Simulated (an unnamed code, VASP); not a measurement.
Cr: VASP beside the unnamed code

INCAR

```
  PREC = Accurate
  ENCUT = 520
  EDIFF = 1E-7
  ISMEAR = -1
  SIGMA = 0.1
  LREAL = False
  LASPH = True
  NELM = 100
  ALGO = Normal
  ISIF = 2
  LWAVE = False
  LCHARG = True
  GGA = RP
  LELF = True
  LVHAR = True
  NBANDS = 19
```

File KPOINTS:

```
Automatic mesh
0
Gamma
  16 16 8
```

POSCAR

```
Cr
1.0
    2.5398928492      0.0000000000      0.0000000000
   -1.2699464246      2.1996117303      0.0000000000
    0.0000000000      0.0000000000      4.5371526607
Cr
2
Direct
    0.3333333333      0.6666666667      0.2500000000
    0.6666666667      0.3333333333      0.7500000000
```

Input for the unnamed code:

```yaml
crystal:
  lattice:
    - [2.5398928492, 0.0, 0.0]
    - [-1.2699464246, 2.1996117303, 0.0]
    - [0.0, 0.0, 4.5371526607]
  atoms:
    - { symbol: Cr, position: [0.3333333333, 0.6666666667, 0.25] }
    - { symbol: Cr, position: [0.6666666667, 0.3333333333, 0.75] }
hamiltonian:
  xc: rpbe
  pseudopotentials:
    kind: paw
    paw:
      Cr: "pseudopotentials/Cr.paw"
basis:
  ecutwfc: 420
  fft_grid_basis: typed
kpoints:
  mp_grid: { grid: [16, 16, 8], shift: [0, 0, 0] }
magnetization:
  spin_polarized: false
scf:
  occupations: { method: fermi_dirac, width: 0.1 }
  lower_state_search: "off"
output:
  stress: true
```

Alike in both runs: task single point; functional RPBE; k mesh 16 × 16 × 8; occupations fermi-dirac, width 0.1 eV; no spin polarisation.

|  | VASP | unnamed code |
| --- | --- | --- |
| version | VASP 6.6.1 | unnamed code |
| potentials or method | VASP PAW PBE potentials, release 64 (Cr_pv) | plane waves (420 eV) with PAW, scalar-relativistic |
| plane-wave cutoff (eV) | 520 | 420 |
| valence electrons in the cell | 24 | 28 |

|  | VASP | unnamed code | unnamed code less VASP |
| --- | --- | --- | --- |
| pressure (GPa) | -8.2 | -7.9 | +0.27 |
| largest component of the traceless stress (GPa) | 0.63 | 0.54 | -0.086 |

With one functional, cell and mesh, what is left measures potentials, basis and numerics. The two sets of potentials don't hold the same shells in valence.

Caveats: the PAW data sets were made with another functional, which shifts forces and pressure a little (VASP); the run has no spin polarisation. Spin polarisation is off, so any magnetic state and its effect on volume and gap are missing.

How long it took:

- unnamed code: 1.8 s of wall time on 2 threads of an Arm Neoverse V2.

Each time is that of a single run on a host shared with other jobs, which can slow it. A run may also have computed things that aren't shown. The unnamed code was a development build.
